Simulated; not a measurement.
ZrFeF$_{6}$: reading a single point

```
CELL_PARAMETERS angstrom
0.00000 3.99341 3.99341
3.99341 0.00000 3.99341
3.99341 3.99341 0.00000
ATOMIC_POSITIONS crystal
Fe 0.00000 0.00000 0.00000
Zr 0.50000 0.50000 0.50000
F 0.74800 0.25200 0.25200
F 0.25200 0.74800 0.25200
F 0.25200 0.74800 0.74800
F 0.74800 0.25200 0.74800
F 0.25200 0.25200 0.74800
F 0.74800 0.74800 0.25200
```

The numbers come from plane-wave PAW DFT: LDA, no spin polarisation, 420 eV, 7×7×7 Γ-centred k points, fermi-dirac occupations (width 0.1 eV). Nothing was relaxed.

(1) Which orbitals make up the band edges?

(2) Is there a gap, and of what kind?

(3) Is it stable against the elements?

(4) Where is the largest force?

Origin: a known structure type with other elements, at an estimated volume, so it need not be a known compound. Caveats: no spin polarisation, so a magnetic state may lie lower.

Answers

(1) Within 0.7 eV of the edges, the states project mainly on Fe d (92 %) below the gap and on Fe d (82 %) and F p (12 %) above it.

(2) The gap is 0.38 eV, indirect (the least direct gap found is 0.38 eV). A semilocal functional usually gives too small a gap.

(3) -2.98 eV an atom against the elements' usual phases (free molecules for gases, crystals otherwise, with no correction for O₂ or N₂), so it is bound against them; other compounds may still compete. Relaxing would lower it.

(4) The largest is on F8 (and as large on other atoms): 1.37 eV/Å, components (0.00, 0.00, 1.37). It makes 180° with the line to a nearest neighbour, Zr2 at 1.98 Å, pointing away from it.

The run behind this (8 atoms in its input) took 80 s of wall time on one thread (processor not recorded). The program was a development build.
